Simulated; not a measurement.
# Notes on CsCdF₃

```
CELL_PARAMETERS angstrom
4.59713 0.00000 0.00000
0.00000 4.59713 0.00000
0.00000 0.00000 4.59713
ATOMIC_POSITIONS crystal
Cs 0.00000 0.00000 0.00000
Cd 0.50000 0.50000 0.50000
F 0.00000 0.50000 0.50000
F 0.50000 0.00000 0.50000
F 0.50000 0.50000 0.00000
```

Single point with r2SCAN, no spin polarisation. Cutoff 500 eV, PAW datasets, 6×6×6 Γ-centred k mesh, fermi-dirac filling (width 0.1 eV).

Q: What is the formation energy?

A: -2.71 eV an atom against the elements' usual phases (free molecules for gases, crystals otherwise, with no correction for O₂ or N₂), so it is bound against them; other compounds may still compete. Relaxing would lower it.

Q: Which orbitals make up the band edges?

A: Within 0.7 eV of the edges, the states project mainly on F p (82 %) and Cd d (16 %) below the gap and on Cd s (51 %) and Cs s (28 %) above it.

Q: Is the cell too large or too small?

A: The pressure is -4.3 GPa (compression positive), so with the atoms held at these fractions the cell would first shrink.

Q: Are the atoms at rest?

A: The forces vanish by the symmetry of the sites.

Q: What is the band gap?

A: The gap is 3.96 eV, indirect (the least direct gap found is 4.84 eV). A semilocal functional usually gives too small a gap.

Origin: a known structure type with other elements, at an estimated volume, so it need not be a known compound.

Cost: the run behind this (5 atoms in its input) took 53 s (wall time) on one thread (processor not recorded). The program was a development build.
